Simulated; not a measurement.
Calculated field gradients at the nuclei for Ge₃N₄ under strain

The cell is an entry of the Crystallography Open Database (COD), relaxed with PBE at fixed cell and then changed (x stretched by 3 %, ions relaxed).

```xyz
14
Lattice="0.0000 4.1546 4.1546 4.2792 0.0000 4.1546 4.2792 4.1546 0.0000" Properties=species:S:1:pos:R:3 pbc="T T T"
Ge    1.0698    1.0386    1.0386
Ge    1.0698    3.1159    3.1159
Ge    3.2094    3.1159    1.0386
Ge    3.2094    1.0386    3.1159
Ge    4.2792    4.1546    4.1546
Ge    6.4188    6.2318    6.2318
N     7.5711    7.3356    7.3356
N     3.1269    5.2584    5.2584
N     5.2665    5.1280    7.3356
N     5.4315    3.0507    5.2584
N     7.5711    5.1280    5.1280
N     3.1269    3.0507    3.0507
N     5.2665    7.3356    5.1280
N     5.4315    5.2584    3.0507
```

Atoms are numbered from 1 in the order listed; like atoms form one site, named after its first atom.

Computed with an electronic-structure code: DFT, PBE, plane waves and PAW (field gradients read without the response of the frozen cores, which leaves them typically 4 to 6 % off), scalar-relativistic, 420 eV cutoff, Γ-centred 6×6×6 k-points, Fermi–Dirac smearing 0.02 eV.

C_Q = eQV_zz/h, which is 24.18 MHz for Q = 1 b and V_zz = 10²¹ V/m²; η = (V_xx − V_yy)/V_zz.

⁷³Ge: I = 9/2, Q = -196.0 mb; 14N: I = 1, Q = 20.44 mb. Quadrupole moments are those of Pyykkö's year-2017 table.

**Question.** What field gradients does the calculation give at each kind of site?

**Answer.** 

| site | atoms (order as listed) | first shell | V_xx, V_yy, V_zz (10²¹ V/m²) | η | C_Q (MHz) |
| --- | --- | --- | --- | --- | --- |
| Ge1 | 1, 2, 3, 4 | 6 N at 2.01–2.06 Å | -0.94, -1.93, 2.87 | 0.34 | -13.6 |
| Ge5 | 5, 6 | 4 N at 1.94 Å | 0.40, 0.40, -0.80 | 0.00 | 3.80 |
| N | 7, 8, 9, 10, 11, 12, … | 4 Ge at 1.94–2.06 Å | -2.09, -2.38, 4.47 | 0.07 | 2.21 |

An axis of threefold or higher order runs through Ge5, so V_zz lies along it and η is zero.

At this changed cell the PBE pressure is -5 GPa.

Cost: the run behind this (14 atoms in its input) took 34 s of wall time on one thread of Intel Xeon 6975P-C (Granite Rapids), with a peak memory of 0.64 GiB. Command: `dft run input.yaml --threads 1 --pin off --max-ram 3072MiB --backend cpu --events-out ev --progress --plain --runs-dir out`. The host was shared, and the program was a development build.
